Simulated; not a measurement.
## Course of a relaxation: HfNiP2

The guess for HfNiP2 was made by a generator: random cell by space group and Wyckoff sites (P6/mmm, No. 191). Lengths were set from tabulated atomic sizes, so they are only a guess.

```yaml
crystal:
  lattice:
    - [3.31094, 0.00000, 0.00000]
    - [-1.65547, 2.86736, 0.00000]
    - [0.00000, 0.00000, 7.26569]
  atoms:
    - { symbol: Hf, position: [0.00000, 0.00000, 0.50000] }
    - { symbol: Ni, position: [0.00000, 0.00000, 0.00000] }
    - { symbol: P, position: [0.00000, 0.00000, 0.79320] }
    - { symbol: P, position: [0.00000, 0.00000, 0.20680] }
```

Computed with DFT PBE, scalar-relativistic, plane waves, PAW. Cutoff 420 eV, Gaussian smearing, Γ-centred meshes. Cell and atoms relax first on a coarse mesh and then on a finer one. In between, the cell is made exact in the group found at 0.06 Å. In metals the finer mesh still leaves noise of several meV/atom or more. The steps can't lower the symmetry of their start. Collinear spin, starting moments Ni 2.0 μB; they died out on the coarse mesh, so the last step has no spin.

Steps on the 6×6×4 mesh (4 atoms, 13 steps). The free energy counts from the last step; the plane-wave basis is renewed at times, which shifts energy and pressure.

```
step  ΔF (meV/atom)  V (Å³/atom)  P (GPa)  largest force component (eV/Å)
   1         3937.8        17.24    90.91                          25.922
   2         1961.5        18.06    53.27                           9.972
   3         1080.4        18.74    32.28                           4.199
   4          568.9        19.26    17.91                           1.451
   5          260.9        19.40     6.14                           0.516
   6           74.9        18.09     1.71                           0.051
   7           48.2        18.00    -4.50                           0.359
   8           39.4        16.82     2.50                           0.096
   9           34.9        17.33     0.07                           0.015
  10            3.5        17.33     2.18                           0.024
  11            0.2        17.51     0.38                           0.010
  12            0.1        17.55     0.01                           0.002
  13            0.0        17.55     0.01                           0.002
```

The relaxed structure, after a last relaxation on the converged mesh:

```
CELL_PARAMETERS angstrom
2.94391 0.00000 0.00000
-1.47196 2.54950 0.00000
0.00000 0.00000 9.33694
ATOMIC_POSITIONS crystal
Hf 0.00000 0.00000 0.50000
Ni 0.00000 0.00000 0.00000
P 0.00000 0.00000 0.77270
P 0.00000 0.00000 0.22730
```

The symmetry stays P6/mmm (No. 191). The volume per atom grows by 1.6 %, from 17.2 to 17.5 Å³. The shortest distance goes from 1.50 Å (Ni–P) to 2.12 Å (Ni–P). The ratio c/a of the conventional cell changes by a factor of 1.45. The energy falls by about 3.9 eV/atom (the start's value is from the coarse mesh). Around Hf lie 2 P at 2.55 Å and 6 Hf at 2.94 Å; around Ni lie 2 P at 2.12 Å; around P lie 1 Ni at 2.12 Å and 1 Hf at 2.55 Å.

| Item | Value |
| --- | --- |
| Volume per atom | 17.52 Å³ |
| Density | 7.09 g/cm³ |
| Formation energy | +0.36 eV/atom |
| Gap on the 18×18×6 mesh of the 4-atom cell | 0 eV (a metal) |

Formation energies are uncorrected and refer to the elements' standard structures at the same level. The references include black phosphorus.

The last run used Gaussian smearing of 0.10 eV. These runs have no spin–orbit coupling, which can matter for Hf. The reference form of P is held partly by dispersion forces, which this level lacks. Trial moments died out on the coarse mesh, so the last step has no spin; another magnetic start might hold. Symmetry constrained the relaxation, so the result can be a saddle point. In all, the 3 runs took 4.1 min on 1 thread of Arm Neoverse V1, with other jobs on the host. Another cell of HfNiP2 relaxed alike, in Pmm2, lies 0.97 eV/atom lower, so this cell isn't the stable form at this level.
